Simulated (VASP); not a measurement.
# C: G0W0 on PBE, by k mesh and long-wave term of the screening

C, Fd-3m (no. 227), 2 atoms in the cell. PBE, GW; PAW potentials C_GW (PBE set).

| k mesh | Long-wave term of the screening | Quasiparticle gap on the mesh (eV) | Gap of the starting point on the mesh (eV) | Quasiparticle gap at the zone centre (eV) | Starting gap at the zone centre (eV) | Correction of the gap between the band edges on the mesh (eV) | Time (s) |
|---|---|---|---|---|---|---|---|
| 3 × 3 × 3 | perturbation theory (k.p) | 5.19 | 4.11 | 7.12 | 5.57 | 1.08 | 2.2 |
| 3 × 3 × 3 | finite differences along k (LPEAD) | 5.22 | 4.11 | 7.16 | 5.57 | 1.11 | 2.2 |
| 4 × 4 × 4 | perturbation theory (k.p) | 5.72 | 4.43 | 7.21 | 5.58 | 1.29 | 2.9 |
| 4 × 4 × 4 | finite differences along k (LPEAD) | 5.88 | 4.43 | 7.37 | 5.58 | 1.45 | 3.0 |
| 6 × 6 × 6 | perturbation theory (k.p) | 5.37 | 4.15 | 7.25 | 5.59 | 1.22 | 5.9 |
| 6 × 6 × 6 | finite differences along k (LPEAD) | 5.40 | 4.15 | 7.28 | 5.59 | 1.25 | 6.0 |

Limits: rows 1, 2: the gaps are those between levels on the mesh, so a band edge that lies off it isn't seen; an odd mesh misses the points of the zone boundary, where band edges often lie; rows 3, 4, 5, 6: the gaps are those between levels on the mesh, so a band edge that lies off it isn't seen.

## Input of the first row

INCAR.step1:
```
SYSTEM = C
PREC = Accurate ; ENCUT = 500
ISMEAR = 0 ; SIGMA = 0.05
LASPH = .True. ; LREAL = .False.
GGA = PE ; ALGO = Normal
EDIFF = 1E-8 ; NELM = 150
LWAVE = .True. ; LCHARG = .False.
KPAR = 4
```

INCAR.step2, as INCAR.step1 but for:
```
- ALGO = Normal
- NELM = 150
+ ALGO = Exact
+ NELM = 1
+ ISTART = 1
+ NBANDS = 32
+ LOPTICS = .True.
```

INCAR.step3:
```
SYSTEM = C
PREC = Accurate ; ENCUT = 500
ISMEAR = 0 ; SIGMA = 0.05
LASPH = .True. ; LREAL = .False.
GGA = PE ; ALGO = EVGW0
NBANDS = 32 ; NBANDSGW = 8
ENCUTGW = 130 ; NOMEGA = 50
PRECFOCK = Fast ; ISTART = 1
LWAVE = .False. ; LCHARG = .False.
NELMGW = 1 ; OMEGAMAX = 20
KPAR = 4
```

KPOINTS:
```
k-points
0
Gamma
  3 3 3
```

POSCAR:
```
C
1.0
    0.0000000000      1.7833700000      1.7833700000
    1.7833700000      0.0000000000      1.7833700000
    1.7833700000      1.7833700000      0.0000000000
C
2
Direct
    0.7500000000      0.7500000000      0.7500000000
    0.5000000000      0.5000000000      0.5000000000
```

Commands (each step's output is kept before the next begins):
```
cat potpaw_PBE.64/C_GW/POTCAR > POTCAR
cp INCAR.step1 INCAR
mpirun -np 4 vasp_std > vasp.out
cp INCAR.step2 INCAR
mpirun -np 4 vasp_std > vasp.out
cp INCAR.step3 INCAR
mpirun -np 4 vasp_std > vasp.out
```

Changes of the last row against the first:
```
(step 2)
+ LPEAD = True
(KPOINTS)
-  3 3 3
+  6 6 6
```

VASP 6.6.1 took 2.2 s on 4 cores (Intel Xeon 6975P-C (Granite Rapids)), a shared host.
